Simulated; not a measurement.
Level of theory: DFT PBE, scalar-relativistic, plane waves, PAW. All cells share a 420 eV cutoff and Γ-centred k meshes spaced at most about 0.3 Å⁻¹ (about 0.25 or finer for metals, 2π included). No spin polarisation.

All energies are static (0 K, no zero-point motion).

Two forms of CaZr2N2 were relaxed alike.

A.

```cif
data_structure
_symmetry_space_group_name_H-M 'I4/mmm'
_symmetry_Int_Tables_number 139
_cell_length_a 3.2580
_cell_length_b 3.2580
_cell_length_c 14.8911
_cell_angle_alpha 90.000
_cell_angle_beta 90.000
_cell_angle_gamma 90.000
_cell_volume 158.07
loop_
_atom_site_label
_atom_site_type_symbol
_atom_site_symmetry_multiplicity
_atom_site_Wyckoff_symbol
_atom_site_fract_x
_atom_site_fract_y
_atom_site_fract_z
_atom_site_occupancy
Ca1 Ca 2 a 0.00000 0.00000 0.00000 1
Zr1 Zr 4 e 0.50000 0.50000 0.17712 1
N1 N 4 e 0.50000 0.50000 0.32752 1
```

B.

```cif
data_structure
_symmetry_space_group_name_H-M 'Immm'
_symmetry_Int_Tables_number 71
_cell_length_a 3.4604
_cell_length_b 4.5384
_cell_length_c 10.4843
_cell_angle_alpha 90.000
_cell_angle_beta 90.000
_cell_angle_gamma 90.000
_cell_volume 164.65
loop_
_atom_site_label
_atom_site_type_symbol
_atom_site_symmetry_multiplicity
_atom_site_Wyckoff_symbol
_atom_site_fract_x
_atom_site_fract_y
_atom_site_fract_z
_atom_site_occupancy
Ca1 Ca 2 a 0.00000 0.00000 0.00000 1
Zr1 Zr 4 i 0.00000 0.00000 0.68912 1
N1 N 4 j 0.50000 0.00000 0.81882 1
```

Task: Which form is favoured at zero pressure, and by what margin per atom?

Result: A is lower, by 38 meV/atom. A has space group I4/mmm (No. 139), 15.8 Å³/atom and no gap on its mesh; B has space group Immm (No. 71), 16.5 Å³/atom and no gap. Counting N atoms around Ca and Zr (those within 1.25 times the shortest such distance or 1.15 times the sum of covalent radii), A has Ca 2, Zr 5 and B has Ca 4, Zr 4. The denser one is the lower, and pressure would at first widen the difference. Both come from invented guesses. The lowest form computed isn't among them: it has space group P6_3mc (No. 186), 15.9 Å³/atom and lies 5 meV/atom below the best shown.

Cells relaxed within their symmetry can be saddle points. Some structure types and database cells were kept out of the candidates from the start, so a known form may be missing.
